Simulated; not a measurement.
All numbers below come from an electronic-structure code, DFT PBE, scalar-relativistic, plane waves, PAW. All cells share a 420 eV cutoff and Γ-centred k meshes spaced about 0.3 Å⁻¹ or finer (0.25 for metals, 2π included). No spin polarisation.

This relaxed ScAl2N3 cell comes from a structure search over trial cells.

```cif
data_structure
_symmetry_space_group_name_H-M 'Cmc2_1'
_symmetry_Int_Tables_number 36
_cell_length_a 9.8761
_cell_length_b 5.6795
_cell_length_c 5.0230
_cell_angle_alpha 90.000
_cell_angle_beta 90.000
_cell_angle_gamma 90.000
_cell_volume 281.75
loop_
_atom_site_label
_atom_site_type_symbol
_atom_site_symmetry_multiplicity
_atom_site_Wyckoff_symbol
_atom_site_fract_x
_atom_site_fract_y
_atom_site_fract_z
_atom_site_occupancy
Sc1 Sc 4 a 0.00000 0.32229 0.52138 1
Al1 Al 8 b 0.67121 0.66451 0.00509 1
N1 N 8 b 0.68094 0.65156 0.62664 1
N2 N 4 a 0.00000 0.30907 0.09016 1
```

Question: Is this structure dynamically stable?

Answer: As far as tested, yes. The phonons on a 2×2×1 q mesh of the computed 12-atom cell show no imaginary mode. After random moves of the atoms it relaxes back. The optical modes at Γ run from 207 to 701 cm⁻¹ without the long-range field that lifts LO modes in polar insulators, and the highest mode on the mesh lies at 786 cm⁻¹. Sc has 4 N at 2.10–2.17 Å, 1 N at 2.86 Å, 8 Al at 3.09–3.25 Å and 2 Sc at 3.22 Å; Al has 4 N at 1.90–1.93 Å, 4 Sc at 3.09–3.25 Å, 6 Al at 3.11–3.24 Å and 1 N at 3.12 Å; around N on a site of symmetry 1 lie 3 Al at 1.90 Å and 1 Sc at 2.10 Å; around N on a site of symmetry m lie 2 Al at 1.93 Å and 2 Sc at 2.12–2.17 Å.

Wall time of the runs, where recorded: PBE cell relaxation (12 atoms), 66 s on one thread; PBE phonon run, 11 min on 3 threads. They ran on Intel Xeon 6975P-C (Granite Rapids). Launch command of the longer: `dft run input.yaml --threads 3 --pin off --max-ram 7680MiB --backend cpu --events-out ev --progress --plain --runs-dir out`. This isn't a like-for-like benchmark. The hosts were shared, and the program was a development build.
